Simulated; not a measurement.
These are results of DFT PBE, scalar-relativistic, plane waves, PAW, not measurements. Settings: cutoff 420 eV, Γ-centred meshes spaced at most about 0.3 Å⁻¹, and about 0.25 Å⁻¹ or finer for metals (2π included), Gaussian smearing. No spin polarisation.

Each guess is relaxed in cell and atoms at zero pressure, on a coarse mesh first where it starts far from rest and then on a converged one. The steps can't lower the symmetry of the start, but it can rise. Energies are static (0 K, no zero-point motion).

Two unrelaxed guesses for Zr3AlN4:

A.

```
CELL_PARAMETERS angstrom
3.30286 0.00000 0.00000
-1.65143 2.86036 0.00000
0.00000 0.00000 11.37865
ATOMIC_POSITIONS crystal
Zr 0.33333 0.66667 0.75000
Zr 0.33333 0.66667 0.25000
Zr 0.66667 0.33333 0.50000
Al 0.66667 0.33333 0.00000
N 0.00000 0.00000 0.62500
N 0.00000 0.00000 0.12500
N 0.00000 0.00000 0.87500
N 0.00000 0.00000 0.37500
```

B.

```
CELL_PARAMETERS angstrom
3.36217 0.00000 0.00000
0.00000 3.36217 0.00000
0.00000 0.00000 9.50964
ATOMIC_POSITIONS crystal
Zr 0.50000 0.50000 0.25000
Zr 0.00000 0.00000 0.50000
Zr 0.50000 0.50000 0.75000
Al 0.00000 0.00000 0.00000
N 0.50000 0.00000 0.12500
N 0.00000 0.50000 0.37500
N 0.50000 0.00000 0.62500
N 0.00000 0.50000 0.87500
```

Question: Do they relax into the same structure? If not, which is lower?

Answer: No. A ends lower, by 99 meV/atom. A: P-6m2 at 13.4 Å³/atom → P-6m2 at 11.4 Å³/atom; B: P-4m2 at 13.4 Å³/atom → P-4m2 at 14.2 Å³/atom. Counting N atoms around Al and Zr (those within 1.25 times the shortest such distance or 1.15 times the sum of covalent radii), the end of A has Zr 6, Al 6 and the end of B has Zr 4, Al 4. End of A. Conventional cell: a = 3.120 Å, c = 10.864 Å. Zr on a site of symmetry 3m has 6 N at 2.27–2.30 Å, 9 Zr at 3.12–3.30 Å and 3 Al at 3.22 Å; Al has 6 N at 2.19 Å, 6 Al at 3.12 Å and 6 Zr at 3.22 Å; around N on its first site lie 6 Zr at 2.27 Å; 2 more sites not described. End of B. Conventional cell: a = 3.437 Å, c = 9.633 Å. Zr on a site of symmetry 2mm has 4 N at 2.09–2.17 Å; Al is surrounded by 4 N at 1.98 Å; around N on its first site lie 2 Al at 1.98 Å and 2 Zr at 2.17 Å; 2 more sites not described.

Ends held by symmetry can be saddle points. Neither end is the lowest form computed: that has Zr and Al ordered on rock salt sites, space group I4/mmm (No. 139) and lies 110 meV/atom below the better end. A magnetic state wasn't ruled out in cells without spin, among them P-6m2, P-4m2.

Some types were kept out of the candidates beforehand, so the set may lack a known form.
